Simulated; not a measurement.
Relaxation: CaYO

Run with:

```bash
dft run input.yaml --threads 2 --pin off --max-ram 3584MiB --backend cpu --events-out ev --progress --plain --runs-dir out
```

input.yaml:

```yaml
crystal:
  lattice:
    - [3.86083092, 0.03896749, -0.01512977]
    - [0.03896749, 3.93813421, 0.10405984]
    - [-0.02848131, 0.19588101, 7.34929099]
  atoms:
    - { symbol: "Y", position: [0.000328, 0.485559, 0.168969] }
    - { symbol: "Y", position: [0.499443, 0.012778, 0.837627] }
    - { symbol: O, position: [0.008167, 0.999815, 0.993035] }
    - { symbol: O, position: [0.465752, 0.509761, 0.001741] }
    - { symbol: Ca, position: [0.97044, 0.496305, 0.599324] }
    - { symbol: Ca, position: [0.524808, 0.000553, 0.35166] }
kpoints:
  mp_grid: { grid: [5, 5, 3], shift: [0.0, 0.5, 0.0] }
magnetization:
  spin_polarized: false
scf:
  occupations: { method: fermi_dirac }
  lower_state_search: "off"
hamiltonian:
  pseudopotentials: { kind: paw }
  xc: r2scan
basis:
  ecutwfc: 500
  fft_grid_basis: typed
relax:
  max_steps: 40
  cell: { p_target: 0.0 }
output:
  forces: true
  stress: true
  eigenvalues: true
  populations: true
  elf: true
  write_potential: true
  volumetric_format: npy
  dos:
    e_range: [-12, 8]
    de: 0.05
    projected: { site_lists: { Ca: [Ca], O: [O], "Y": ["Y"] } }
  bader: false
checkpoint:
  read: saved_state
```

Origin of the cell: a known structure type with other elements, at an estimated volume, so it need not be a known compound.

The smearing width isn't typed, so it takes its default of 0.1 eV.

The saved state is a converged single point of the same cell.

Steps («new basis» is an SCF on plane waves selected anew at the same cell):

```tsv
step	ΔF (meV/atom)	max force component (eV/Å)	P (GPa)	volume (Å³)	SCF iterations	step was
1	0.0	4.552	14.30	111.65	6	accepted
2	-326.8	2.460	11.32	119.75	10	accepted
3	-542.6	0.885	6.18	131.63	10	accepted
4	-621.6	0.204	2.96	140.91	10	accepted
5	-650.9	0.105	0.43	148.53	10	accepted
6	-665.1	0.095	0.38	151.17	9	accepted
7	-669.7	0.037	-0.10	154.64	9	accepted
8	-670.0	0.006	-0.01	155.01	8	accepted
9	-670.0	0.004	0.00	155.11	8	accepted
10	-685.2	0.006	0.66	155.11	9	new basis
11	-693.8	0.026	0.20	160.05	9	accepted
12	-702.6	0.028	0.69	162.10	8	accepted
13	-712.7	0.036	0.62	165.99	9	accepted
14	-723.3	0.057	0.66	168.53	8	accepted
15	-728.3	0.305	0.17	172.26	9	accepted
16	-733.0	0.166	0.15	174.84	8	accepted
17	-733.8	0.011	0.01	174.41	8	accepted
18	-733.8	0.005	-0.01	174.43	6	accepted
19	-738.6	0.005	0.19	174.43	9	new basis
20	-738.8	0.088	0.08	176.26	8	accepted
21	-739.2	0.014	-0.04	176.30	7	accepted
22	-739.2	0.003	0.01	176.07	8	accepted
23	-739.3	0.003	0.01	176.07	7	new basis
```

Step 1, with forces in eV/Å:

```xyz
6
Lattice="3.861 0.039 -0.015 0.039 3.938 0.104 -0.028 0.196 7.349" Properties=species:S:1:pos:R:3:forces:R:3 pbc="T T T" step=1
Y     0.015    1.945    1.292   -0.079    0.350   -4.552
Y     1.905    0.234    6.150   -0.336   -0.195    3.648
O     0.042    4.132    7.402   -1.004    0.316    0.485
O     1.818    2.026    0.059    1.450   -0.443    0.239
Ca    3.749    2.110    4.442    0.680    0.351   -0.404
Ca    2.016    0.092    2.577   -0.711   -0.379    0.584
```

Step 2, with forces in eV/Å:

```xyz
6
Lattice="3.971 0.029 -0.020 0.029 4.040 0.108 -0.039 0.205 7.471" Properties=species:S:1:pos:R:3:forces:R:3 pbc="T T T" step=2
Y     0.012    2.009    1.117   -0.260    0.278   -2.460
Y     1.928    0.229    6.418   -0.119   -0.104    1.438
O    -0.019    4.257    7.547   -0.329    0.063    0.390
O     1.926    2.053    0.066    0.740   -0.222    0.074
Ca    3.879    2.172    4.491    0.384    0.078   -0.458
Ca    2.036    0.074    2.638   -0.415   -0.093    1.016
```

Step 3, with forces in eV/Å:

```xyz
6
Lattice="4.085 0.019 -0.016 0.019 4.125 0.095 -0.030 0.175 7.815" Properties=species:S:1:pos:R:3:forces:R:3 pbc="T T T" step=3
Y    -0.009    2.067    0.971   -0.024    0.051   -0.886
Y     1.987    0.187    6.828   -0.047    0.028    0.505
O    -0.038    4.318    7.886   -0.018    0.013    0.044
O     2.020    2.078    0.052    0.115   -0.100   -0.131
Ca    4.021    2.184    4.643    0.210   -0.050   -0.167
Ca    2.063    0.063    2.891   -0.236    0.059    0.633
```

Step 4, with forces in eV/Å:

```xyz
6
Lattice="4.143 0.010 -0.007 0.010 4.169 0.071 -0.013 0.125 8.160" Properties=species:S:1:pos:R:3:forces:R:3 pbc="T T T" step=4
Y    -0.016    2.090    0.888   -0.009   -0.006   -0.005
Y     2.029    0.136    7.195    0.037    0.012    0.053
O    -0.029    4.313    8.198   -0.015   -0.038   -0.079
O     2.052    2.086    0.022    0.006    0.016   -0.190
Ca    4.108    2.158    4.827    0.082   -0.025    0.017
Ca    2.071    0.052    3.125   -0.101    0.041    0.204
```

Step 5, with forces in eV/Å:

```xyz
6
Lattice="4.171 0.002 -0.007 0.002 4.184 0.051 -0.011 0.078 8.511" Properties=species:S:1:pos:R:3:forces:R:3 pbc="T T T" step=5
Y    -0.022    2.094    0.877    0.003    0.012    0.040
Y     2.050    0.089    7.528    0.005   -0.022    0.039
O    -0.035    4.275    8.512    0.021   -0.028   -0.072
O     2.064    2.092   -0.016   -0.021    0.028   -0.105
Ca    4.147    2.129    5.036    0.003    0.005    0.100
Ca    2.065    0.037    3.301   -0.012    0.006   -0.003
```

Step 6, with forces in eV/Å:

```xyz
6
Lattice="4.120 0.001 -0.006 0.001 4.135 0.034 -0.007 0.035 8.874" Properties=species:S:1:pos:R:3:forces:R:3 pbc="T T T" step=6
Y    -0.021    2.068    0.895   -0.001    0.005    0.065
Y     2.030    0.043    7.859    0.001   -0.006   -0.042
O    -0.029    4.177    8.849    0.013   -0.015   -0.047
O     2.039    2.069   -0.047   -0.008    0.012   -0.023
Ca    4.098    2.086    5.296   -0.001    0.001    0.095
Ca    2.038    0.019    3.418   -0.003    0.003   -0.048
```

Step 7, with forces in eV/Å:

```xyz
6
Lattice="4.083 0.001 -0.004 0.001 4.109 0.023 -0.001 0.003 9.217" Properties=species:S:1:pos:R:3:forces:R:3 pbc="T T T" step=7
Y    -0.020    2.054    0.905    0.001   -0.001   -0.037
Y     2.019    0.010    8.175    0.000    0.000    0.034
O    -0.022    4.116    9.161   -0.001    0.001    0.030
O     2.020    2.058   -0.058    0.000   -0.001   -0.028
Ca    4.061    2.061    5.576    0.002   -0.007    0.001
Ca    2.020    0.004    3.500   -0.002    0.007    0.001
```

Step 10, with forces in eV/Å:

```xyz
6
Lattice="4.078 0.001 -0.004 0.001 4.091 0.025 -0.002 0.004 9.299" Properties=species:S:1:pos:R:3:forces:R:3 pbc="T T T" step=10
Y    -0.020    2.045    0.908    0.000    0.001   -0.006
Y     2.016    0.011    8.253    0.000   -0.001    0.006
O    -0.022    4.099    9.249    0.000    0.000   -0.004
O     2.018    2.048   -0.063    0.000    0.000    0.004
Ca    4.056    2.050    5.639    0.000    0.000   -0.003
Ca    2.017    0.007    3.518    0.000    0.000    0.003
```

Step 11, with forces in eV/Å:

```xyz
6
Lattice="4.064 0.000 -0.004 0.000 4.075 0.020 0.001 -0.015 9.665" Properties=species:S:1:pos:R:3:forces:R:3 pbc="T T T" step=11
Y    -0.020    2.037    0.910    0.000    0.000   -0.026
Y     2.011   -0.008    8.609    0.001   -0.001    0.025
O    -0.020    4.063    9.607    0.000   -0.001    0.007
O     2.011    2.040   -0.068   -0.001    0.002   -0.005
Ca    4.042    2.032    5.903    0.003   -0.003    0.007
Ca    2.012   -0.002    3.613   -0.003    0.003   -0.008
```

Step 12, with forces in eV/Å:

```xyz
6
Lattice="4.024 0.000 -0.003 0.000 4.019 0.018 0.005 -0.031 10.022" Properties=species:S:1:pos:R:3:forces:R:3 pbc="T T T" step=12
Y    -0.021    2.008    0.926    0.002    0.005   -0.003
Y     1.996   -0.023    8.945   -0.001   -0.006   -0.002
O    -0.016    3.991    9.957   -0.005    0.007    0.028
O     1.991    2.013   -0.069    0.004   -0.006   -0.022
Ca    4.008    1.992    6.157   -0.006    0.002    0.018
Ca    1.990   -0.008    3.712    0.006   -0.002   -0.020
```

Step 13, with forces in eV/Å:

```xyz
6
Lattice="4.006 0.000 -0.003 0.001 3.991 0.021 0.006 -0.037 10.380" Properties=species:S:1:pos:R:3:forces:R:3 pbc="T T T" step=13
Y    -0.019    1.996    0.932   -0.004   -0.016    0.019
Y     1.987   -0.031    9.293    0.004    0.016   -0.017
O    -0.015    3.959   10.322    0.007   -0.020    0.004
O     1.983    1.997   -0.077   -0.007    0.020   -0.006
Ca    3.989    1.976    6.426    0.001    0.000   -0.036
Ca    1.985   -0.010    3.796    0.000    0.000    0.036
```

Step 14, with forces in eV/Å:

```xyz
6
Lattice="3.976 0.000 -0.004 0.000 3.947 0.023 0.006 -0.044 10.738" Properties=species:S:1:pos:R:3:forces:R:3 pbc="T T T" step=14
Y    -0.021    1.967    0.952    0.012    0.034    0.032
Y     1.974   -0.030    9.626   -0.012   -0.034   -0.039
O    -0.013    3.902   10.680   -0.023    0.057   -0.010
O     1.965    1.982   -0.080    0.022   -0.057    0.018
Ca    3.959    1.950    6.653   -0.001    0.000    0.034
Ca    1.968   -0.014    3.921    0.001    0.000   -0.036
```

Step 15, with forces in eV/Å:

```xyz
6
Lattice="3.945 0.000 -0.002 0.000 3.934 0.029 0.011 -0.043 11.098" Properties=species:S:1:pos:R:3:forces:R:3 pbc="T T T" step=15
Y    -0.010    1.989    0.973   -0.064   -0.169   -0.085
Y     1.953   -0.057    9.965    0.064    0.170    0.098
O    -0.019    3.921   11.047    0.120   -0.305   -0.018
O     1.962    1.945   -0.077   -0.119    0.305   -0.009
Ca    3.932    1.939    6.951   -0.005   -0.004   -0.120
Ca    1.955   -0.008    3.975    0.005    0.004    0.134
```

Step 16, with forces in eV/Å:

```xyz
6
Lattice="3.908 0.001 -0.006 0.001 3.908 0.022 0.005 -0.067 11.448" Properties=species:S:1:pos:R:3:forces:R:3 pbc="T T T" step=16
Y    -0.022    1.943    0.973    0.020    0.045    0.123
Y     1.940   -0.049   10.294   -0.020   -0.046   -0.119
O    -0.010    3.831   11.380   -0.064    0.166    0.012
O     1.929    1.971   -0.092    0.064   -0.166    0.008
Ca    3.886    1.909    7.154    0.008    0.011   -0.016
Ca    1.941   -0.014    4.127   -0.008   -0.010   -0.007
```

Step 19, with forces in eV/Å:

```xyz
6
Lattice="3.916 -0.001 -0.004 -0.001 3.915 0.023 0.009 -0.063 11.377" Properties=species:S:1:pos:R:3:forces:R:3 pbc="T T T" step=19
Y    -0.020    1.955    0.980    0.000    0.002   -0.001
Y     1.945   -0.053   10.225    0.000   -0.002    0.002
O    -0.013    3.856   11.316   -0.001    0.005   -0.003
O     1.937    1.961   -0.088    0.001   -0.004    0.005
Ca    3.901    1.923    7.100   -0.001   -0.002   -0.005
Ca    1.940   -0.022    4.103    0.001    0.002    0.002
```

Step 20, with forces in eV/Å:

```xyz
6
Lattice="3.899 0.000 -0.003 0.000 3.892 0.028 0.012 -0.060 11.615" Properties=species:S:1:pos:R:3:forces:R:3 pbc="T T T" step=20
Y    -0.017    1.947    0.997   -0.014   -0.032   -0.002
Y     1.938   -0.055   10.451    0.014    0.032    0.000
O    -0.012    3.842   11.560    0.034   -0.088   -0.022
O     1.932    1.942   -0.083   -0.034    0.088    0.008
Ca    3.889    1.914    7.268   -0.004   -0.005   -0.016
Ca    1.931   -0.021    4.162    0.004    0.004    0.032
```

Step 23, with forces in eV/Å:

```xyz
6
Lattice="3.906 0.000 -0.004 0.000 3.907 0.023 0.010 -0.067 11.537" Properties=species:S:1:pos:R:3:forces:R:3 pbc="T T T" step=23
Y    -0.019    1.951    0.986    0.000    0.000    0.003
Y     1.942   -0.057   10.377    0.000    0.000   -0.003
O    -0.010    3.844   11.475    0.000    0.000   -0.001
O     1.933    1.957   -0.088    0.000    0.000    0.001
Ca    3.892    1.915    7.208    0.000    0.000    0.000
Ca    1.936   -0.021    4.152    0.000    0.000    0.000
```

- Free energy lowered by: 739.3 meV/atom
- Volume change: 57.70 %
- Final pressure: 0.01 GPa
- Relaxation steps listed: 23

Caveats: no dispersion correction, so spacings can come out too large where layers or molecules are weakly bound; no spin, though holes on the anions or broken bonds may carry moments; the k mesh is coarse if the cell is a metal.

It ran for 9.8 min on 2 threads of Arm Neoverse V2, on a shared host, peak memory 0.79 GiB, from a saved density.
